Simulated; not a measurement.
**Pressure against volume in AlN2F**

It was reached by relaxing an invented guess, and it needn't be the stable form of this composition.

All numbers below come from DFT PBE, scalar-relativistic, plane waves, PAW. Cutoff 420 eV, Γ-centred 8×8×8 mesh (8-atom cell), Gaussian smearing of 0.10 eV, no spin polarisation.

```yaml
crystal:
  lattice:
    - [-2.74283, 3.06558, 2.40805]
    - [2.74283, -3.06558, 2.40805]
    - [2.74283, 3.06558, -2.40805]
  atoms:
    - { symbol: Al, position: [0.00000, 0.00000, 0.00000] }
    - { symbol: Al, position: [0.50000, 0.00000, 0.50000] }
    - { symbol: N, position: [0.89765, 0.50000, 0.89765] }
    - { symbol: N, position: [0.10235, 0.00000, 0.60235] }
    - { symbol: N, position: [0.89765, 0.00000, 0.39765] }
    - { symbol: N, position: [0.10235, 0.50000, 0.10235] }
    - { symbol: F, position: [0.45798, 0.20798, 0.25000] }
    - { symbol: F, position: [0.54202, 0.79202, 0.75000] }
```

The cell was set to several volumes, with shape and atoms relaxed at each where symmetry leaves them free. Pressure is positive in compression, and energies count from the lowest row. No row has a gap on its mesh.

```
row  V (Å³/atom)  P (GPa)  ΔE (meV/atom)
  1        8.909    18.33           61.3
  2        9.213    12.46           32.3
  3        9.516        ?              ?
  4        9.820     3.45            3.2
  5       10.124     0.01            0.0
  6       10.428    -2.91            2.8
  7       10.731    -5.32           10.6
  8       11.136    -7.94           27.4
```

Question: Find B = −V·ΔP/ΔV from rows 4 and 6 and from rows 1 and 2, and from the two its slope B′ and its value B0 at zero pressure.

Answer: Rows 4 and 6 give −(9.820 + 10.428)/2 × (-2.91 − (3.45))/(10.428 − 9.820) = 105.9 GPa at a mean pressure of 0.27 GPa. Rows 1 and 2 give −(8.909 + 9.213)/2 × (12.46 − (18.33))/(9.213 − 8.909) = 175.0 GPa at a mean pressure of 15.39 GPa. So B′ = (175.0 − 105.9)/(15.39 − (0.27)) = 4.57 and B0 = 105.9 − 4.57 × (0.27) = 104.7 GPa. A third-order Birch–Murnaghan fit to all the energies gives B0 = 104.7 GPa and B′ = 4.9.

Question: Estimate the pressure and energy of row 3.

Answer: From row 5, V0 = 10.124 × (1 + (0.01)/104.7) = 10.125 Å³/atom. Murnaghan's form P = (B0/B′)·[(V0/V)^B′ − 1] gives (104.7/4.57) × [(10.125/9.516)^4.57 − 1] = 7.51 GPa; the computed pressure is 7.56 GPa, so the estimate is off by -0.05 GPa. The work of compression from row 4, with the mean of the two pressures, gives ΔE = 3.2 + (7.51 + 3.45)/2 × (9.820 − 9.516)/160.2 × 1000 = 13.6 meV/atom (1 eV/Å³ = 160.2 GPa); the computed value is 13.5 meV/atom.

The zero gap may come from the functional, which often closes small gaps, or the cell may be a true semimetal. All volumes keep the k mesh of the relaxed cell. A later test with randomly moved atoms came back to the same energy, though modes that don't fit the test's cell weren't probed.

Wall times with 8 atoms in the input, where recorded: PBE cell relaxation (2 runs), 53 to 61 s each; PBE fixed-volume relaxation (7 runs), 59 to 75 s each. They ran on one thread of Arm Neoverse V2. Launch command: `dft run input.yaml --threads 1 --pin off --max-ram 2560MiB --backend cpu --events-out ev --progress --plain --runs-dir out`. Each time covers all that its run computed. The hosts were shared, and the program was a development build.
